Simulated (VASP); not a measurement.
# Si (Imma) in VASP: a series of runs

One crystal, Si, is run at these levels: LDA, PBE; tasks: relaxation of cell and atoms, electrostatic potential.

Program: VASP 6.6.1. These are calculated values, not measurements. Logs are shortened: lines on timing, memory, paths and dates and some standing lists are left out, and cuts for length are marked.

## Step 1: The structure

It takes space group Imma (No. 74, orthorhombic). Conventional cell: a = 3.837 Å, b = 3.860 Å, c = 5.458 Å, α = 90.00°, β = 90.00°, γ = 90.00°. Si (site symmetry mm2) is surrounded by 4 Si at 2.35 to 2.36 Å.

## Step 2: Relaxation of cell and atoms, LDA

INCAR

```
PREC = Accurate
ENCUT = 600
EDIFF = 1E-7
ISMEAR = 0
SIGMA = 0.02
LREAL = F
LASPH = T
NELM = 80
ALGO = Normal
ISIF = 3
LWAVE = F
LCHARG = F
IBRION = 2
NSW = 60
EDIFFG = -0.01
LATTICE_CONSTRAINTS = .FALSE. .FALSE. .TRUE.
```

KPOINTS

```
Automatic mesh
0
Gamma
  6 5 6
```

POSCAR

```
Si
1.0
    3.8596256218      0.0000000000      0.0000000000
    0.0000000000      5.4583349000      0.0000000000
    0.0000000000      0.0000000000      3.8368993693
Si
4
Direct
    0.0000000000      0.0000000000      0.0000000000
    0.5000000000      0.5000000000      0.5000000000
    0.0000000000      0.2500000000      0.5000000000
    0.5000000000      0.7500000000      0.0000000000
```

Potentials or basis: VASP PAW LDA potentials, release 64 (Si).

The run is started by

```
> cat potpaw_LDA.64/Si/POTCAR > POTCAR
> mpirun -np 1 vasp_std > vasp.out
```

OUTCAR:

```text
PREC = Accurate
   ENCUT = 600
   EDIFF = 1E-7
   ISMEAR = 0
   LREAL = F
   LASPH = T
   NELM = 80
   ISIF = 3
   IBRION = 2
   NSW = 60
   EDIFFG = -0.01

 ion  position               nearest neighbor table
   1  0.000  0.000  0.000-   3 2.35   3 2.35   4 2.36   4 2.36
   2  0.500  0.500  0.500-   4 2.35   4 2.35   3 2.36   3 2.36
   3  0.000  0.250  0.500-   1 2.35   1 2.35   2 2.36   2 2.36
   4  0.500  0.750  0.000-   2 2.35   2 2.35   1 2.36   1 2.36

  LATTYP: Found a simple orthorhombic cell.
 ALAT       =     3.8368993693
 B/A-ratio  =     1.0059230775
 C/A-ratio  =     1.4225900590

  Lattice vectors:

 A1 = (   0.0000000000,   0.0000000000,   3.8368993693)
 A2 = (   3.8596256218,   0.0000000000,   0.0000000000)
 A3 = (   0.0000000000,   5.4583349000,   0.0000000000)

Analysis of symmetry for initial positions (statically):
=====================================================================
 Subroutine PRICEL returns following result:

  LATTYP: Found a body centered orthorhombic cell.
 ALAT       =     3.8368993693
 B/A-ratio  =     1.0059230775
 C/A-ratio  =     1.4225900590

  Lattice vectors:

 A1 = (  -1.9298128109,  -2.7291674500,  -1.9184496847)
 A2 = (   1.9298128109,  -2.7291674500,   1.9184496847)
 A3 = (  -1.9298128109,   2.7291674500,   1.9184496847)

   2 primitive cells build up your supercell.

 Routine SETGRP: Setting up the symmetry group for a
 simple orthorhombic supercell.

 Subroutine GETGRP returns: Found  8 space group operations
 (whereof  4 operations were pure point group operations)
 out of a pool of  8 trial point group operations.

The static configuration has the point symmetry C_2v.
 The point group associated with its full space group is D_2h.

Analysis of symmetry for dynamics (positions and initial velocities):
=====================================================================
 Subroutine PRICEL returns following result:

  LATTYP: Found a body centered orthorhombic cell.
 ALAT       =     3.8368993693
 B/A-ratio  =     1.0059230775
 C/A-ratio  =     1.4225900590

  Lattice vectors:

 A1 = (  -1.9298128109,  -2.7291674500,  -1.9184496847)
 A2 = (   1.9298128109,  -2.7291674500,   1.9184496847)
 A3 = (  -1.9298128109,   2.7291674500,   1.9184496847)

   2 primitive cells build up your supercell.

 Routine SETGRP: Setting up the symmetry group for a
 simple orthorhombic supercell.

 Subroutine GETGRP returns: Found  8 space group operations
 (whereof  4 operations were pure point group operations)
 out of a pool of  8 trial point group operations.

The dynamic configuration has the point symmetry C_2v.
 The point group associated with its full space group is D_2h.

 Subroutine INISYM returns: Found  8 space group operations
 (whereof  4 operations are pure point group operations),
 and found     2 'primitive' translations

----------------------------------------------------------------------------------------

                                     Primitive cell

  volume of cell :      40.4162

  direct lattice vectors                    reciprocal lattice vectors
    -1.929812811 -2.729167450 -1.918449685    -0.259092487 -0.183206054  0.000000000
     1.929812811 -2.729167450  1.918449685     0.000000000 -0.183206054  0.260627112
    -1.929812811  2.729167450  1.918449685    -0.259092487  0.000000000  0.260627112

  length of vectors
     3.853956622  3.853956622  3.853956622     0.317322194  0.318576442  0.367498854

  position of ions in fractional coordinates (direct lattice)
     0.000000000  0.000000000  0.000000000
     0.750000000  0.250000000  0.500000000

  ion indices of the primitive-cell ions
   primitive index   ion index
                 1           1
                 2           3

----------------------------------------------------------------------------------------

 KPOINTS: Automatic mesh

Automatic generation of k-mesh.
 Grid dimensions read from file:
 generate k-points for:    6    5    6

 Generating k-lattice:

  Cartesian coordinates                     Fractional coordinates (reciprocal lattice)
     0.043182081  0.000000000  0.000000000     0.166666667  0.000000000  0.000000000
     0.000000000  0.036641211  0.000000000     0.000000000  0.200000000  0.000000000
     0.000000000  0.000000000  0.043437852     0.000000000  0.000000000  0.166666667

  Length of vectors
     0.043182081  0.036641211  0.043437852

  Shift w.r.t. Gamma in fractional coordinates (k-lattice)
     0.000000000  0.000000000  0.000000000

 Subroutine IBZKPT returns following result:
 ===========================================

 Found     48 irreducible k-points:

 Following reciprocal coordinates:
            Coordinates               Weight
  0.000000  0.000000  0.000000      1.000000
  0.166667  0.000000  0.000000      2.000000
  0.333333  0.000000  0.000000      2.000000
  0.500000  0.000000  0.000000      1.000000
  0.000000  0.200000  0.000000      2.000000
  0.166667  0.200000  0.000000      4.000000
[... 16 lines left out ...]
  0.333333  0.400000  0.166667      8.000000
  0.500000  0.400000  0.166667      4.000000
 [... further k-points ...]
   k-points           NKPTS =     48   k-points in BZ     NKDIM =     48   number of bands    NBANDS=     12
   number of dos      NEDOS =    301   number of ions     NIONS =      4
   total plane-waves  NPLWV =  49152
   dimension x,y,z NGX =    32 NGY =   48 NGZ =   32
   dimension x,y,z NGXF=    64 NGYF=   96 NGZF=   64
   ions per type =               4
   NGX,Y,Z   is equivalent  to a cutoff of  13.78, 14.62, 13.87 a.u.
   NGXF,Y,Z  is equivalent  to a cutoff of  27.57, 29.24, 27.73 a.u.
 SYSTEM =  unknown system
   PREC   = accura    normal or accurate (medium, high low for compatibility)
   ISTART =      0    job   : 0-new  1-cont  2-samecut
   ICHARG =      2    charge: 1-file 2-atom 10-const
   ISPIN  =      1    spin polarized calculation?
   LNONCOLLINEAR =      F non collinear calculations
   LSORBIT =      F    spin-orbit coupling
   LASPH  =      T    aspherical Exc in radial PAW
   ENCUT  =  600.0 eV  44.10 Ry    6.64 a.u.   7.71 10.90  7.66*2*pi/ulx,y,z
   NELM   =     80;   NELMIN=  2; NELMDL= -5     # of ELM steps
   EDIFF  = 0.1E-06   stopping-criterion for ELM
   LREAL  =      F    real-space projection
   EDIFFG = -.1E-01   stopping-criterion for IOM
   NSW    =     60    number of steps for IOM
   IBRION =      2    ionic relax: 0-MD 1-quasi-New 2-CG
   NFREE  =      1    steps in history (QN), initial steepest desc. (CG)
   ISIF   =      3    stress and relaxation
   ISYM   =      2    0-nonsym 1-usesym 2-fastsym
   POTIM  = 0.5000    time-step for ionic-motion
   TEBEG  =    0.0;   TEEND  =   0.0 temperature during run
   PSTRESS=    0.0 pullay stress
   NELECT =      16.0000    total number of electrons
   NUPDOWN=      -1.0000    fix difference up-down
   EMIN   =  10.00;   EMAX   =-10.00  energy-range for DOS
   EFERMI =   0.00;   METHOD = LEGACY
   ISMEAR =     0;   SIGMA  =   0.02  broadening in eV -4-tet -1-fermi 0-gaus
   EFERMI_NEDOS =   21; number of points for ismear=-14 and -15
   IALGO  =     38    algorithm
   IMIX   =      4    mixing-type and parameters
     AMIX     =   0.40;   BMIX     =  1.00
     AMIX_MAG =   1.60;   BMIX_MAG =  1.00
  volume/ion in A,a.u.               =      20.21       136.37
  Fermi-wavevector in a.u.,A,eV,Ry     =   0.954083  1.802956 12.385039  0.910275
  Thomas-Fermi vector in A             =   2.082797
   LORBIT       =      0    0 simple, 1 ext, 2 COOP (PROOUT), +10 PAW based schemes
   GGA     = CA    functional components
   LHFCALC =     F    Hartree Fock is set to
   AEXX    =    0.0000 exact exchange contribution
   IVDW    =     0    specifies the selected vdW correction
   LEPSILON=     F    determine dielectric tensor
   LRPA    =     F    only Hartree local field effects (RPA)
 conjugate gradient relaxation of ions
 non-spin polarized calculation
 Gauss-broadening in eV      SIGMA  =   0.02
  energy-cutoff  :      600.00
  volume of cell :       80.83
 maximum number of plane-waves:      2725
 NGX is ok and might be reduce to    32
   NGX = 15   NGY = 21   NGZ = 15

--------------------------------------- Ionic step        1  -------------------------------------------

 number of electron      15.9999999 magnetization

 Free energy of the ion-electron system (eV)
  ---------------------------------------------------
  ext. energy  EPLUGINS =         0.00000000
  ---------------------------------------------------
  free energy    TOTEN  =       -23.80748896 eV

  energy without entropy =      -23.80748896  energy(sigma->0) =      -23.80748896

------------------------ aborting loop because EDIFF is reached ----------------------------------------

  FORCE on cell =-STRESS in cart. coord.  units (eV):
  Direction    XX          YY          ZZ          XY          YZ          ZX
  --------------------------------------------------------------------------------------
  -------------------------------------------------------------------------------------
  Total       -1.3299067     -1.3188870     -0.7380504      0.0000000      0.0000000      0.0000000
  in kB      -26.3600345    -26.1416135    -14.6288712      0.0000000      0.0000000      0.0000000
  external PRESSURE =     -22.3768397 kB  Pullay stress =       0.0000000 kB
[... 137 lines left out ...]
  energy  without entropy=      -23.8112351571  energy(sigma->0) =      -23.81123516

--------------------------------------- Ionic step        5  -------------------------------------------

 number of electron      16.0000000 magnetization

 Free energy of the ion-electron system (eV)
  ---------------------------------------------------
  ext. energy  EPLUGINS =         0.00000000
  ---------------------------------------------------
  free energy    TOTEN  =       -23.81128276 eV

  energy without entropy =      -23.81128276  energy(sigma->0) =      -23.81128276

 E-fermi :   5.9353     XC(G=0):  -9.6029

 val. band max:        5.8538692182   @ k =   0.0000   0.0000   0.0000
 cond. band min:       6.2744430641   @ k =   0.0000   0.2000   0.0000
 fundamental gap:      0.4205738458
 Fermi energy:         5.9352726983

 k-point     1 :       0.0000    0.0000    0.0000
  band No.  band energies     occupation
      1      -6.1870      2.00000
      2      -2.1024      2.00000
      3      -2.0466      2.00000
      4       2.8582      2.00000
      5       3.0499      2.00000
      6       5.7183      2.00000
      7       5.7307      2.00000
      8       5.8539      2.00000
      9       6.3005      0.00000
     10       6.5188      0.00000
     11       8.1990      0.00000
     12       8.2751      0.00000
[... 331 lines left out ...]
 k-point    24 :       0.5000    0.4000    0.1667
  band No.  band energies     occupation
      1      -3.6723      2.00000
      2      -3.6723      2.00000
      3      -1.0158      2.00000
      4      -1.0158      2.00000
      5       3.1432      2.00000
      6       3.1432      2.00000
      7       4.0798      2.00000
      8       4.0798      2.00000
      9       7.8962      0.00000
     10       7.8962      0.00000
     11       9.3778      0.00000
     12       9.3778      0.00000

 [... further k-points ...]

------------------------ aborting loop because EDIFF is reached ----------------------------------------

  FORCE on cell =-STRESS in cart. coord.  units (eV):
  Direction    XX          YY          ZZ          XY          YZ          ZX
  --------------------------------------------------------------------------------------
  -------------------------------------------------------------------------------------
  Total       -1.1234921     -1.0692495      0.0007103      0.0000000      0.0000000      0.0000000
  in kB      -22.4653592    -21.3807246      0.0142023      0.0000000      0.0000000      0.0000000
  external PRESSURE =     -14.6106272 kB  Pullay stress =       0.0000000 kB
[... 19 lines left out ...]
  FREE ENERGIE OF THE ION-ELECTRON SYSTEM (eV)
  ---------------------------------------------------
  free  energy   TOTEN  =       -23.8112827641 eV

  energy  without entropy=      -23.8112827641  energy(sigma->0) =      -23.81128276

 reached required accuracy - stopping structural energy minimisation
```

Run time: 82 s. Hardware: 1 thread of Intel Xeon Platinum 8259CL at 2.50GHz (Skylake/Cascade Lake), shared host; peak memory 0.19 GiB.

Results:

| Item | Value |
| --- | --- |
| Free energy | -23.8113 eV |
| Relaxed volume | 20.03 Å³/atom |
| Relaxed cell | a = 3.860 Å, b = 5.458 Å, c = 3.803 Å, α = 90.00°, β = 90.00°, γ = 90.00° |
| Space group after relaxing (to 0.05 Å) | Imma (No. 74) |
| Energy gained by relaxing | 0.9 meV/atom |
| Ionic steps | 5 |
| Pressure after relaxing | -1.5 GPa |
| Band gap on the k mesh | 0.42 eV |

Stress tensor (GPa, compression positive):
```
-2.25  0.00  0.00
 0.00 -2.14  0.00
 0.00  0.00  0.00
```

Step by step:
| step | energy change (eV) | largest force (eV/Å) | pressure (GPa) | volume (Å³) |
| --- | --- | --- | --- | --- |
| 1 | 0.0000 | 0.0522 | -2.24 | 80.83 |
| 2 | -0.0034 | 0.0700 | -1.44 | 80.11 |
| 3 | -0.0034 | 0.0692 | -1.47 | 80.14 |
| 4 | -0.0037 | 0.0246 | -1.46 | 80.12 |
| 5 | -0.0038 | 0.0002 | -1.46 | 80.12 |

Final structure:
```xyz
4
Lattice="3.8596 0.0000 0.0000 0.0000 5.4583 0.0000 0.0000 0.0000 3.8033" Properties=species:S:1:pos:R:3 pbc="T T T"
Si    0.0000    5.4532    0.0000
Si    1.9298    2.7241    1.9017
Si    0.0000    1.3697    1.9017
Si    1.9298    4.0989    0.0000
```

Caveat: an odd mesh through Γ misses points on the zone boundary, where band edges often lie. As with any semilocal functional, this LDA gap is likely too small.

(Part 1 of 2 ends here.)
